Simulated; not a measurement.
## Convergence notes, G0W0 on MgSe (h-MgO type)

MgSe (h-MgO type), relaxed with r2SCAN; one-shot G0W0 without spin-orbit coupling. All values are calculated for a non-magnetic cell, which may be hypothetical.

```cif
data_structure
_symmetry_space_group_name_H-M 'P6_3/mmc'
_symmetry_Int_Tables_number 194
_cell_length_a 4.5029
_cell_length_b 4.5029
_cell_length_c 5.5984
_cell_angle_alpha 90.000
_cell_angle_beta 90.000
_cell_angle_gamma 120.000
_cell_volume 98.31
loop_
_atom_site_label
_atom_site_type_symbol
_atom_site_symmetry_multiplicity
_atom_site_Wyckoff_symbol
_atom_site_fract_x
_atom_site_fract_y
_atom_site_fract_z
_atom_site_occupancy
Mg1 Mg 2 c 0.33333 0.66667 0.25000 1
Se1 Se 2 d 0.66667 0.33333 0.25000 1
```

Gaps are read over the mesh points alone. G0W0 values are finite-basis, finite-mesh values.

| start | potentials | frequency model | mesh | empty bands | screening cutoff (eV) | Kohn-Sham gap (eV) | G0W0 gap (eV) | rough cost |
| --- | --- | --- | --- | --- | --- | --- | --- | --- |
| PBE | PAW | contour deformation | 6×6×2 | 159 | 80 | 2.04 | 3.21 | 2.8 core-minutes |
| PBE | PAW | contour deformation | 6×6×2 | 369 | 140 | 2.04 | 3.32 | 15 core-minutes |
| HSE06 | PAW | contour deformation | 6×6×2 | 369 | 140 | 2.92 | 3.78 | 25 core-minutes |
| LDA | PAW | contour deformation | 6×6×2 | 369 | 140 | 1.79 | 3.18 | 13 core-minutes |
| r2SCAN | PAW | contour deformation | 6×6×2 | 369 | 140 | 2.67 | 3.66 | 14 core-minutes |
| PBE | PAW | Godby-Needs pole | 6×6×2 | 369 | 140 | 2.04 | 3.31 | 13 core-minutes |

Over the mesh points the PBE gap of 2.04 eV becomes a quasiparticle gap of 3.32 eV (direct at Γ), a change of +1.28 eV. Renormalisation factors Z lie between 0.76 and 0.81.

Raising bands and cutoff together moves the gap by +0.11 eV (80 to 140 eV); the last step is still large, so the basis limit isn't reached. Starting from HSE06 (2.92 eV against PBE's 2.04 eV) gives 3.78 eV, +0.46 eV from G0W0@PBE at the same screening cutoff. Starting from LDA (1.79 eV against PBE's 2.04 eV) gives 3.18 eV, -0.14 eV from G0W0@PBE at the same screening cutoff. Starting from r2SCAN (2.67 eV against PBE's 2.04 eV) gives 3.66 eV, +0.34 eV from G0W0@PBE at the same screening cutoff. The Godby-Needs plasmon pole differs from contour deformation by -0.01 eV. r2SCAN runs take a wave cutoff of 500 eV.

Hardware used for the timed runs behind this: 2 threads of Arm Neoverse V1. The hosts were shared with other jobs. The program was a development build.
